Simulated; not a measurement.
Computed with DFT PBE, scalar-relativistic, plane waves, PAW. All cells share a 420 eV cutoff and Γ-centred k meshes spaced at most about 0.3 Å⁻¹ (2π included). No spin polarisation.

These are static total energies at zero pressure.

Question: Which of these relaxed structures of TiSn2O6 is the lowest in energy?
A.

```cif
data_structure
_symmetry_space_group_name_H-M 'C2'
_symmetry_Int_Tables_number 5
_cell_length_a 14.9539
_cell_length_b 3.1570
_cell_length_c 4.8304
_cell_angle_alpha 90.000
_cell_angle_beta 93.183
_cell_angle_gamma 90.000
_cell_volume 227.69
loop_
_atom_site_label
_atom_site_type_symbol
_atom_site_symmetry_multiplicity
_atom_site_Wyckoff_symbol
_atom_site_fract_x
_atom_site_fract_y
_atom_site_fract_z
_atom_site_occupancy
Ti1 Ti 2 b 0.00000 0.06188 0.50000 1
Sn1 Sn 4 c 0.34418 0.99311 0.97787 1
O1 O 4 c 0.44035 0.99059 0.67817 1
O2 O 4 c 0.27403 0.49240 0.78652 1
O3 O 4 c 0.09295 0.99303 0.80441 1
```

B.

```cif
data_structure
_symmetry_space_group_name_H-M 'C2'
_symmetry_Int_Tables_number 5
_cell_length_a 9.9285
_cell_length_b 5.4986
_cell_length_c 6.3164
_cell_angle_alpha 90.000
_cell_angle_beta 91.261
_cell_angle_gamma 90.000
_cell_volume 344.75
loop_
_atom_site_label
_atom_site_type_symbol
_atom_site_symmetry_multiplicity
_atom_site_Wyckoff_symbol
_atom_site_fract_x
_atom_site_fract_y
_atom_site_fract_z
_atom_site_occupancy
Ti1 Ti 2 a 0.00000 0.55729 0.00000 1
Sn1 Sn 4 c 0.73175 0.72694 0.32667 1
O1 O 4 c 0.63443 0.24585 0.89709 1
O2 O 4 c 0.56286 0.86250 0.21369 1
O3 O 4 c 0.79566 0.88607 0.58969 1
```

Answer: A. The other, B, lies 155 meV/atom higher. Forms: A C2; B C2. Counting O atoms around Sn and Ti (those within 1.25 times the shortest such distance or 1.15 times the sum of covalent radii, 1.27 where that leaves under three; a plus sign parts nearer from farther groups): A has Ti 4+2, Sn 6; B has Ti 4, Sn 4. Origin: A, invented, then shaken at random and relaxed again; B, invented. Shaken at random and relaxed again, B came back.

Cells without such a test can be saddle points. Some structure types and database cells were kept out of the candidates from the start, so a known form may be missing.
